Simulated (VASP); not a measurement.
# VASP 6.6.1, PBE single-point calculation, MgSe (strained wurtzite)

INCAR

```
LCHARG = .TRUE.
SIGMA = 0.02
EDIFF = 1E-7
ENCUT = 520
LWAVE = .FALSE.
LELF = .TRUE.
LREAL = .FALSE.
NSW = 0
NBANDS = 16
IBRION = -1
ISMEAR = -1
LASPH = .TRUE.
PREC = Accurate
NELM = 120
ISIF = 2
GGA = PE
```

KPOINTS

```
KPOINTS created by Atomic Simulation Environment
0
Gamma
12 12 4
0 0 0
```

KPOINTS_OPT

```
special points
6
Reciprocal
0.0000000000 0.0000000000 0.0000000000 1
0.5000000000 0.0000000000 0.0000000000 1
0.3333333333 0.3333333333 0.0000000000 1
0.0000000000 0.0000000000 0.5000000000 1
0.5000000000 0.0000000000 0.5000000000 1
0.3333333333 0.3333333333 0.5000000000 1
```

POSCAR

```
Mg Se
 1.0000000000000000
     4.4339470147705686    0.0000000000000000    0.0000000000000000
    -2.2169735073852843    3.8399107538254884    0.0000000000000000
     0.0000000000000000    0.0000000000000000    6.4651144553000002
 Mg  Se
   2   2
Cartesian
  0.0000000000000001  2.5599405025503255 -0.0850965938600792
  2.2169735073852843  1.2799702512751627  3.1474606337899211
  0.0000000000000001  2.5599405025503255  2.5095145145975795
  2.2169735073852843  1.2799702512751627  5.7420717422475800
```

VASP ran with the recommended PBE PAW datasets (16 valence electrons in the cell).

Command

```
mpirun -np 1 vasp_std
```

From OUTCAR

```
k-points           NKPTS =     57   k-points in BZ     NKDIM =     57   number of bands    NBANDS=     16

   NELECT =      16.0000    total number of electrons

   dimension x,y,z NGX =    36 NGY =   36 NGZ =   48
   dimension x,y,z NGXF=    72 NGYF=   72 NGZF=   96

  energy-cutoff  :      520.00
  volume of cell :      110.07
      direct lattice vectors                 reciprocal lattice vectors
     4.433947015  0.000000000  0.000000000     0.225532691  0.130211360  0.000000000
    -2.216973507  3.839910754  0.000000000     0.000000000  0.260422719  0.000000000
     0.000000000  0.000000000  6.465114455     0.000000000  0.000000000  0.154676303

 k-points in reciprocal lattice and weights: KPOINTS created by Atomic Simulation Env
   0.00000000  0.00000000  0.00000000       0.002
   0.08333333  0.00000000  0.00000000       0.010
   0.16666667  0.00000000  0.00000000       0.010
   0.25000000  0.00000000  0.00000000       0.010
   0.33333333  0.00000000  0.00000000       0.010
   0.41666667  0.00000000  0.00000000       0.010
   0.50000000  0.00000000  0.00000000       0.005
   0.08333333  0.08333333  0.00000000       0.010
   ...

 E-fermi :   1.2265

 k-point     1 :       0.0000    0.0000    0.0000
  band No.  band energies     occupation
      1     -11.0441      2.00000
      2     -10.3814      2.00000
      3      -2.4520      2.00000
      4      -0.2924      2.00000
      5      -0.2924      2.00000
      6       0.3146      2.00000
      7       0.3146      2.00000
      8       0.8197      2.00000
      9       2.9028      0.00000
     10       3.7385      0.00000
     11       6.7857      0.00000
     12       6.7857      0.00000
     13       7.9686      0.00000
     14       7.9686      0.00000
     15       8.7470      0.00000
     16       8.8127      0.00000

 k-point     2 :       0.0833    0.0000    0.0000
  band No.  band energies     occupation
      1     -11.0202      2.00000
      2     -10.3745      2.00000
      3      -2.4074      2.00000
      4      -0.4913      2.00000
      5      -0.3478      2.00000
      6       0.0542      2.00000
      7       0.3067      2.00000
      8       0.7741      2.00000
      9       3.2311      0.00000
     10       3.9781      0.00000
     11       6.5924      0.00000
     12       6.9138      0.00000
     13       7.8077      0.00000
     14       8.1137      0.00000
     15       8.4396      0.00000
     16       8.6672      0.00000

 k-point     3 :       0.1667    0.0000    0.0000
  band No.  band energies     occupation
      1     -10.9521      2.00000
      2     -10.3572      2.00000
      3      -2.2781      2.00000
      4      -0.9561      2.00000
      5      -0.4838      2.00000
      6      -0.4656      2.00000
      7       0.2749      2.00000
      8       0.6377      2.00000
      9       3.9205      0.00000
     10       4.4781      0.00000
     11       6.3195      0.00000
     12       7.2494      0.00000
     13       7.3975      0.00000
     14       7.9119      0.00000
     15       8.3193      0.00000
     16       8.6489      0.00000

 k-point     4 :       0.2500    0.0000    0.0000
  band No.  band energies     occupation
      1     -10.8505      2.00000
      2     -10.3393      2.00000
      3      -2.0876      2.00000
      4      -1.4619      2.00000
      5      -0.9794      2.00000
      6      -0.6447      2.00000
      7       0.2181      2.00000
      8       0.4158      2.00000
      9       4.5781      0.00000
     10       4.7062      0.00000
     11       6.5314      0.00000
     12       6.8619      0.00000
     13       7.4838      0.00000
     14       7.7522      0.00000
     15       8.4678      0.00000
     16       8.8388      0.00000

 k-point     5 :       0.3333    0.0000    0.0000
  band No.  band energies     occupation
      1     -10.7334      2.00000
      2     -10.3332      2.00000
      3      -2.0434      2.00000
      4      -1.6924      2.00000
      5      -1.3806      2.00000
      6      -0.7865      2.00000
      7       0.1282      2.00000
      8       0.1541      2.00000
      9       4.5390      0.00000
     10       4.9753      0.00000
     11       6.3963      0.00000
     12       7.2332      0.00000
     13       7.3786      0.00000
     14       8.1302      0.00000
     15       8.8683      0.00000
     16       9.2269      0.00000

 k-point     6 :       0.4167    0.0000    0.0000
  band No.  band energies     occupation
      1     -10.6284      2.00000
      2     -10.3455      2.00000
      3      -2.2760      2.00000
      4      -1.6976      2.00000
      5      -1.4199      2.00000
      6      -0.8814      2.00000
      7      -0.1682      2.00000
      8       0.1051      2.00000
      9       4.3646      0.00000
     10       5.0762      0.00000
     11       6.1209      0.00000
     12       7.2492      0.00000
     13       7.9035      0.00000
     14       8.8442      0.00000
     15       8.9711      0.00000
     16      10.2378      0.00000

 k-point     7 :       0.5000    0.0000    0.0000
  band No.  band energies     occupation
      1     -10.5807      2.00000
      2     -10.3588      2.00000
      3      -2.3703      2.00000
      4      -1.7776      2.00000
      5      -1.2930      2.00000
      6      -0.9146      2.00000
      7      -0.3205      2.00000
      8       0.0869      2.00000
      9       4.2979      0.00000
     10       5.0828      0.00000
     11       6.0304      0.00000
     12       7.2007      0.00000
     13       8.2108      0.00000
     14       9.0111      0.00000
     15       9.2419      0.00000
     16      10.2115      0.00000

 k-point     8 :       0.0833    0.0833    0.0000
  band No.  band energies     occupation
      1     -10.9742      2.00000
      2     -10.3624      2.00000
      3      -2.3203      2.00000
      4      -0.7790      2.00000
      5      -0.5559      2.00000
      6      -0.2271      2.00000
      7       0.2598      2.00000
      8       0.6833      2.00000
      9       3.7323      0.00000
     10       4.3666      0.00000
     11       6.3222      0.00000
     12       7.1290      0.00000
     13       7.6224      0.00000
     14       8.0424      0.00000
     15       8.1989      0.00000
     16       8.4973      0.00000

 k-point     9 :       0.1667    0.0833    0.0000
  band No.  band energies     occupation
      1     -10.8891      2.00000
      2     -10.3448      2.00000
      3      -2.1572      2.00000
      4      -1.2205      2.00000
      5      -0.9408      2.00000
      6      -0.5001      2.00000
      7       0.1820      2.00000
      8       0.5047      2.00000
      9       4.4209      0.00000
     10       4.8322      0.00000
     11       6.1460      0.00000
     12       6.9696      0.00000
     13       7.6099      0.00000
     14       7.7272      0.00000
     15       8.1594      0.00000
     16       9.0125      0.00000

 k-point    10 :       0.2500    0.0833    0.0000
  band No.  band energies     occupation
      1     -10.7790      2.00000
      2     -10.3332      2.00000
      3      -1.9826      2.00000
      4      -1.6329      2.00000
      5      -1.2880      2.00000
      6      -0.7449      2.00000
      7       0.0982      2.00000
      8       0.2498      2.00000
      9       4.8579      0.00000
     10       4.9999      0.00000
     11       6.4665      0.00000
     12       6.5812      0.00000
     13       7.5135      0.00000
     14       7.7887      0.00000
     15       8.7615      0.00000
     16       9.1964      0.00000

 k-point    11 :       0.3333    0.0833    0.0000
  band No.  band energies     occupation
      1     -10.6654      2.00000
      2     -10.3382      2.00000
      3      -2.1349      2.00000
      4      -1.6553      2.00000
      5      -1.4663      2.00000
      6      -0.9220      2.00000
      7      -0.0503      2.00000
      8       0.0262      2.00000
      9       4.6775      0.00000
     10       5.2420      0.00000
     11       6.0901      0.00000
     12       7.3111      0.00000
     13       7.4566      0.00000
     14       8.3378      0.00000
     15       8.9158      0.00000
     16       9.9108      0.00000

 k-point    12 :       0.4167    0.0833    0.0000
  band No.  band energies     occupation
      1     -10.5824      2.00000
      2     -10.3572      2.00000
      3      -2.3109      2.00000
      4      -1.7482      2.00000
      5      -1.3054      2.00000
      6      -1.0070      2.00000
      7      -0.3028      2.00000
      8      -0.0164      2.00000
      9       4.5533      0.00000
     10       5.2760      0.00000
     11       5.9098      0.00000
     12       7.3503      0.00000
     13       7.9857      0.00000
     14       8.9485      0.00000
     15       9.0429      0.00000
     16      10.1605      0.00000

 ...

  Total       -1.6464088     -1.6464088      0.5723141      0.0000000      0.0000000      0.0000000
  in kB      -23.9640608    -23.9640608      8.3302336      0.0000000      0.0000000      0.0000000
  external PRESSURE =     -13.1992960 kB  Pullay stress =       0.0000000 kB

 POSITION                                       TOTAL-FORCE (eV/Angst)
 -----------------------------------------------------------------------------------
      0.00000      2.55994      6.38002         0.000000      0.000000     -0.026646
      2.21697      1.27997      3.14746        -0.000000      0.000000     -0.026646
      0.00000      2.55994      2.50951        -0.000000      0.000000      0.026646
      2.21697      1.27997      5.74207         0.000000     -0.000000      0.026646
 -----------------------------------------------------------------------------------
    total drift:                               -0.000000     -0.000000     -0.000232

  FREE ENERGIE OF THE ION-ELECTRON SYSTEM (eV)
  ---------------------------------------------------
  free  energy   TOTEN  =       -14.9733587264 eV

  energy  without entropy=      -14.9733587264  energy(sigma->0) =      -14.97335873
```

| Quantity | Value |
| --- | --- |
| gap between bands v and c | 2.08 eV |
| least direct gap | 2.08 eV |
| pressure | -1.3 GPa |
| largest force | 0.03 eV/Å |

Band v is the last that the valence electrons fill when counted band by band, and c is the next.

The run took about 1.7 min on one core of a shared host (Intel Xeon Platinum 8488C) and held 0.33 GiB at most.
